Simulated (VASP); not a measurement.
# Na: training a machine-learned force field on the fly

Na, Im-3m (no. 229), 36 atoms in the cell. PBE, on-the-fly training of a machine-learned force field; PAW potentials Na (PBE set).

Ensemble: NpT.

## Input

INCAR.step1:
```
SYSTEM = Na
GGA = PE ; PREC = Normal
ENCUT = 260 ; EDIFF = 1E-5
NELM = 60 ; ALGO = Fast
LREAL = Auto ; LASPH = .TRUE.
ISMEAR = -1 ; SIGMA = 0.05
ISYM = 0 ; LWAVE = .FALSE.
LCHARG = .FALSE. ; IBRION = 0
NSW = 3000 ; POTIM = 2.0
TEBEG = 99 ; TEEND = 432
MDALGO = 3 ; ISIF = 3
LANGEVIN_GAMMA = 10 ; LANGEVIN_GAMMA_L = 10
PMASS = 100 ; RANDOM_SEED = 630043 0 0
ML_LMLFF = .TRUE. ; ML_MODE = train
KPAR = 2 ; NCORE = 4
```

INCAR.step2, as INCAR.step1 but for:
```
- NSW = 3000
- TEBEG = 99
- TEEND = 432
+ NSW = 1500
+ TEBEG = 704
+ TEEND = 704
```

INCAR.step3, as INCAR.step2 but for:
```
- NSW = 1500
- TEEND = 704
+ NSW = 3000
+ TEEND = 352
```

INCAR.step4:
```
SYSTEM = Na
GGA = PE ; PREC = Normal
ENCUT = 260 ; EDIFF = 1E-5
NELM = 60 ; ALGO = Fast
LREAL = Auto ; LASPH = .TRUE.
ISMEAR = -1 ; SIGMA = 0.05
ISYM = 0 ; LWAVE = .FALSE.
LCHARG = .FALSE. ; ML_LMLFF = .TRUE.
ML_MODE = refit ; KPAR = 2
NCORE = 4
```

KPOINTS:
```
k-points
0
Monkhorst-Pack
  2 2 1
```

ICONST:
```
LA 1 2 0
LA 1 3 0
LA 2 3 0
LR 1 0
LR 2 0
LR 3 0
S 1 0 0 0 0 0 0
S 0 1 0 0 0 0 0
S 0 0 1 0 0 0 0
S 0 0 0 1 -1 0 0
S 0 0 0 1.3333333 0 -1 0
```

POSCAR.step1:
```
Na
1.0
   -6.4230000000      6.4230000000      6.4230000000
    6.4230000000     -6.4230000000      6.4230000000
    8.5640000000      8.5640000000     -8.5640000000
Na
36
Direct
    0.0000000000      0.0000000000      0.0000000000
    0.0000000000      0.0000000000      0.2500000000
    0.0000000000      0.0000000000      0.5000000000
    0.0000000000      0.0000000000      0.7500000000
    0.0000000000      0.3333333333      0.0000000000
    0.0000000000      0.3333333333      0.2500000000
    0.0000000000      0.3333333333      0.5000000000
    0.0000000000      0.3333333333      0.7500000000
    0.0000000000      0.6666666667      0.0000000000
    0.0000000000      0.6666666667      0.2500000000
    0.0000000000      0.6666666667      0.5000000000
    0.0000000000      0.6666666667      0.7500000000
    0.3333333333      0.0000000000      0.0000000000
    0.3333333333      0.0000000000      0.2500000000
    0.3333333333      0.0000000000      0.5000000000
    0.3333333333      0.0000000000      0.7500000000
    0.3333333333      0.3333333333      0.0000000000
    0.3333333333      0.3333333333      0.2500000000
    0.3333333333      0.3333333333      0.5000000000
    0.3333333333      0.3333333333      0.7500000000
    0.3333333333      0.6666666667      0.0000000000
    0.3333333333      0.6666666667      0.2500000000
    0.3333333333      0.6666666667      0.5000000000
    0.3333333333      0.6666666667      0.7500000000
    0.6666666667      0.0000000000      0.0000000000
    0.6666666667      0.0000000000      0.2500000000
    0.6666666667      0.0000000000      0.5000000000
    0.6666666667      0.0000000000      0.7500000000
    0.6666666667      0.3333333333      0.0000000000
    0.6666666667      0.3333333333      0.2500000000
    0.6666666667      0.3333333333      0.5000000000
    0.6666666667      0.3333333333      0.7500000000
    0.6666666667      0.6666666667      0.0000000000
    0.6666666667      0.6666666667      0.2500000000
    0.6666666667      0.6666666667      0.5000000000
    0.6666666667      0.6666666667      0.7500000000
```

Commands (each step's output is kept before the next begins):
```
cat potpaw_PBE.64/Na/POTCAR > POTCAR
cp INCAR.step1 INCAR
cp POSCAR.step1 POSCAR
mpirun -np 8 vasp_std > vasp.out
cp ML_ABN ../ML_AB1
cp ML_ABN ML_AB
cp INCAR.step2 INCAR
mpirun -np 8 vasp_std > vasp.out
cp ML_ABN ../ML_AB1
cp CONTCAR POSCAR
cp ML_ABN ML_AB
cp INCAR.step3 INCAR
mpirun -np 8 vasp_std > vasp.out
cp ML_ABN ../ML_AB1
cp ML_FFN ../ML_FFB
cp ML_ABN ML_AB
cp INCAR.step4 INCAR
mpirun -np 8 vasp_std > vasp.out
cp ML_FFN ../ML_FF
```

## Result

- Force error on the training data (eV/Å): 0.0104
- Energy error on the training data (eV/atom): 0.00410
- Steps with first-principles forces: 242
- Steps in all: 7500

Stages of the training:

| From (K) | To (K) | Steps | With first-principles forces | Force error (eV/Å) |
|---|---|---|---|---|
| 99 | 432 | 3000 | 82 | 0.0101 |
| 704 | 704 | 1500 | 98 | 0.0105 |
| 704 | 352 | 3000 | 62 | 0.0106 |

ICONST holds the cell's shape from the second stage on; the first runs without it.

The force field was trained in 7500 steps, 242 of them with a first-principles calculation.

VASP 6.6.1 took 1183 s on 8 cores (Intel Xeon 6975P-C (Granite Rapids)), a shared host.
